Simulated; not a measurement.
Input file:

```yaml
crystal:
  lattice:
    - [3.2069374807, 0.0, 0.0]
    - [-1.6034687403, 2.7772893266, 0.0]
    - [0.0, 0.0, 34.0]
  atoms:
    - { symbol: Zr, position: [0.3333333333, 0.6666666667, 0.5382056544] }
    - { symbol: Zr, position: [0.6666666667, 0.3333333333, 0.4617943456] }
    - { symbol: C, position: [0.0, 0.0, 0.5] }
    - { symbol: F, position: [0.0, 0.0, 0.5793702134] }
    - { symbol: F, position: [0.0, 0.0, 0.4206297866] }
  periodic: [true, true, false]
basis:
  ecutwfc: 420
kpoints:
  mp_grid: { grid: [12, 12, 1] }
hamiltonian:
  xc: pbe
  dispersion: d3bj
scf:
  occupations: { method: gaussian, width: 0.1 }
output:
  forces: true
  stress: true
  eigenvalues: true
relax:
  adjacent_minimum: "off"
  f_tol: 0.005
  max_steps: 80
  cell: { stress_2d_tol: 0.02 }
```

It can be run as
```bash
dft run input.yaml --threads 1 --pin off --backend cpu --events-out ev --progress --plain --runs-dir out  # memory cap (--max-ram) not shown
```

Level of theory: DFT PBE+D3(BJ), scalar-relativistic, plane waves, PAW.

Abridged output (final results; tables in files aren't shown):

```
SCF 4 converged in 6 iterations: F = -10241.773896 eV  dr2 = 1.10e-12
SCF converged after 6 iterations
Free energy (F): -10241.773896 eV
Harris-Foulkes:  -10241.773896 eV  (|F-HF|=4.35e-10)
Internal energy: -10241.769432 eV  (E = F + TS)
E sigma→0 (E₀):  -10241.771664 eV
Entropy (-TS):   -0.004463 eV (-0.893 meV/atom)
Fermi energy:    -4.288530 eV
--- Per-component energies (eV) ---
  E_band       = -939.573138
  E_kinetic    = 1173.777054
  E_local      = -115496.247539  (includes V_loc(G=0)·N_el)
  E_nonlocal   = 330.990936
  E_hartree    = 57000.144646
  E_xc         = -534.642769
  E_vxc        = -650.875549  (∫ρ·V_xc dr)
  E_paw        = -6406.867312  (= ΣΔE_a)
  E_vpaw       = -297.511538  (= ΣTr[D̂ρ^β])
  E_aug_tail   = 0.004183  (compensation charges beyond the density's cutoff)
  E_ewald      = 53692.105366
  E_disp       = -1.033998  (pairwise vdW)
  E_smearing   = -0.004463  (= −TS)
--- Forces (eV/Å), atoms counted from 1 ---
  atom   1  Zr     0.00000000     0.00000000    -0.00006822
  atom   2  Zr     0.00000000     0.00000000     0.00006822
  atom   3  C      0.00000000     0.00000000     0.00000000
  atom   4  F      0.00000000     0.00000000    -0.00023162
  atom   5  F      0.00000000     0.00000000     0.00023162
--- 2D stress c σ (N/m, compression-positive) ---
        0.003678       0.000000       0.000000
        0.000000       0.003678       0.000000
        0.000000       0.000000       0.000000
  P = ½ c Tr σ = 0.0037 N/m
--- Band table (eV; the first three rows and the last of 19) ---
  k-point 0: bands = ["-53.8097", "-53.7278", "-32.5775", "-32.0651", "-31.4609", "-31.4609", "-31.4060", "-31.4060", "-29.3395", "-29.2212", "-15.4527", "-12.0294", "-11.0437", "-11.0236", "-11.0236", "-11.0027", "-11.0027", "-8.3087", "-7.4142", "-7.4142", "-4.3921", "-3.4491", "-3.4491", "-2.3299", "-2.3299", "-2.2991"]
  k-point 1: bands = ["-53.8016", "-53.7221", "-32.5465", "-32.0688", "-31.5235", "-31.4867", "-31.4795", "-31.4136", "-29.3128", "-29.2169", "-15.3916", "-11.9498", "-11.1988", "-11.0955", "-11.0287", "-11.0036", "-10.9221", "-8.2315", "-7.6185", "-7.4008", "-4.3251", "-3.9120", "-3.2996", "-2.7066", "-2.3103", "-2.0185"]
  k-point 2: bands = ["-53.7791", "-53.7067", "-32.4593", "-32.1010", "-31.7447", "-31.6092", "-31.5268", "-31.4377", "-29.2609", "-29.2099", "-15.2381", "-11.7704", "-11.4011", "-11.2629", "-11.0442", "-11.0158", "-10.9170", "-8.0945", "-7.9910", "-7.3606", "-4.8444", "-4.0122", "-2.9495", "-2.8589", "-2.1887", "-1.6280"]
  k-point 18: bands = ["-53.6510", "-53.6510", "-32.4524", "-32.2592", "-32.0937", "-32.0937", "-31.7232", "-31.7232", "-29.2311", "-29.1914", "-14.6261", "-11.8519", "-11.8519", "-11.3884", "-11.3884", "-11.2200", "-11.1097", "-8.3118", "-8.3118", "-7.2700", "-4.3473", "-4.3473", "-1.8351", "-1.5986", "-1.5986", "-0.4405"]
--- Relaxed structure (3 steps of the walk, 2 accepted, 1 SCFs on fresh bases) ---
  F+E_penalty+E_count = -10241.77389567 eV   max|allowed force component| = 2.316e-4 eV/Å   (the final SCF, on the basis selected at the relaxed cell)
  cell:  # Å, volume = 302.9706 Å³
    - [3.20771260, 0.0, 0.0]
    - [-1.60385630, 2.77796060, 0.0]
    - [0.0, 0.0, 34.0]
  atoms:
    - { symbol: Zr, position: [0.33333333, 0.66666666, 0.53815935] }
    - { symbol: Zr, position: [0.66666666, 0.33333333, 0.46184064] }
    - { symbol: C, position: [0.0, 0.0, 0.5] }
    - { symbol: F, position: [0.0, 0.0, 0.57931574] }
    - { symbol: F, position: [0.0, 0.0, 0.42068425] }
```

The relaxation met its thresholds.

Timing: the PBE+D3(BJ) cell relaxation behind this (5 atoms in its input) took 55 s of wall time on one thread (processor not recorded). The program was a development build.
